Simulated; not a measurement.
The elements of this relaxed trial crystal are hidden behind letters.

```
lattice vectors (Å)
  -2.4088    2.4088    2.4088
   2.4088   -2.4088    2.4088
   2.4088    2.4088   -2.4088
fractional positions
X 0.0000 0.0000 0.0000
Z 0.5000 0.5000 0.5000
Z 0.0000 0.0000 0.5000
Z 0.0000 0.5000 0.0000
Z 0.5000 0.0000 0.0000
```

Level of theory: DFT PBE, scalar-relativistic, plane waves, PAW. Settings of the last relaxation (5-atom cell): 420 eV, 12×12×12 k points, Gaussian smearing of 0.10 eV, collinear spin.

```
Space group                                 : Im-3m (No. 229)
Conventional cell                           : a = 4.818 Å
Volume per atom                             : 11.18 Å³
Density                                     : 5.11 g/cm³
Formation energy                            : −2.11 eV/atom
Gap on the 12×12×12 mesh of the 5-atom cell : 0 eV (a metal)
Net moment per atom                         : 0.40 μB
```

Energies are uncorrected and count from the elements' standard states at the same level.

**Question.** X is a d-block element of period 5 and Z is a p-block element of period 2. Which elements are they?

**Answer.** X = Mo, Z = F, so the formula is MoF4. Density times volume gives a mean mass of 5.11 × 11.18/1.6605 = 34.4 u per atom, and this set has 34.4 u. Around Mo lie 8 F at 2.09 Å; F is surrounded by 2 Mo at 2.09 Å and 6 F at 2.41 Å. Other sets within the hints have nearly the same mass, so mass alone doesn't settle it; this one was computed.

Another magnetic order may lie lower. Symmetry constrained the relaxation, so the result can be a saddle point.

Wall time of the runs with 5 atoms in the input, where recorded: PBE single point, 7.1 s; PBE cell relaxation (2 runs), 32 to 42 s each. They ran on one thread of Intel Xeon at 2.7 GHz. Launch command: `dft run input.yaml --threads 1 --pin off --max-ram 2560MiB --backend cpu --events-out ev --progress --plain --runs-dir out`. Each time covers all that its run computed. The hosts were shared, and the program was a development build.
